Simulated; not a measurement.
Here is an unrelaxed guess for TiW3N4.

```yaml
crystal:
  lattice:
    - [6.32685, 0.00000, 0.00000]
    - [-3.16343, 5.47921, 0.00000]
    - [0.00000, 0.00000, 3.09775]
  atoms:
    - { symbol: Ti, position: [0.00000, 0.00000, 0.50000] }
    - { symbol: W, position: [0.00000, 0.50000, 0.50000] }
    - { symbol: W, position: [0.50000, 0.00000, 0.50000] }
    - { symbol: W, position: [0.50000, 0.50000, 0.50000] }
    - { symbol: N, position: [0.83333, 0.66667, 0.00000] }
    - { symbol: N, position: [0.83333, 0.16667, 0.00000] }
    - { symbol: N, position: [0.33333, 0.66667, 0.00000] }
    - { symbol: N, position: [0.33333, 0.16667, 0.00000] }
```

All numbers below come from an electronic-structure code, DFT PBE, scalar-relativistic, plane waves, PAW. Settings: cutoff 420 eV, Γ-centred mesh 3×3×6 on the computed 8-atom cell, Gaussian smearing of 0.10 eV; collinear spin from starting moments 1.0 0.0 0.0 0.0 0.0 0.0 0.0 0.0 μB.

Formation energies are uncorrected and refer to the elements' standard structures at the same level (N₂ as a molecule).

**Question.** What does a single point on this coarse mesh give?

**Answer.** The pressure is -52.9 GPa (the mean over three directions, positive in compression), the largest force is 0.51 eV/Å, and the energy is +0.14 eV/atom against the elements. The shortest distance is 2.39 Å.

**Question.** Is it a good guess?

**Answer.** A rough one: relaxing gains about 0.71 eV/atom (the start's value is from the coarse mesh, so the gain is rough) in 15 ionic steps and ends at −0.57 eV/atom on the finer mesh. The symmetry stays P-6m2 (No. 187). The volume per atom shrinks by 24.5 %, from 13.4 to 10.1 Å³. The shortest distance goes from 2.39 Å (Ti–N and W–N) to 2.18 Å (W–N). Conventional cell: a = 5.750 Å, c = 2.833 Å. Ti has 6 N at 2.18 Å, 2 Ti at 2.83 Å and 6 W at 2.87 Å; around W lie 6 N at 2.18–2.19 Å, 6 W at 2.83–2.89 Å and 2 Ti at 2.87 Å; around N on a site of symmetry mm2 lie 4 W at 2.18 Å and 2 Ti at 2.18 Å; 1 more site not described.

The last run used a 12×12×14 mesh (in the run's order of axes) for its 8-atom cell and Gaussian smearing of 0.10 eV. Spin–orbit coupling, which can matter for W, is left out. The relaxation can't lower the symmetry of the start, and the grade says only how near the guess is to its own end. A structure relaxed within its symmetry needn't be a true minimum.

Wall-clock times with 8 atoms in the input, where recorded: PBE single point, 24 s; PBE cell relaxation (3 runs), 35 s to 4.4 min each. They ran on one thread of Intel Xeon Platinum 8259CL (Skylake/Cascade Lake). Launch command: `dft run input.yaml --threads 1 --pin off --max-ram 2560MiB --backend cpu --events-out ev --progress --plain --runs-dir out`. Each time covers all that its run computed. The hosts were shared, so the times are rough. The program was a development build.
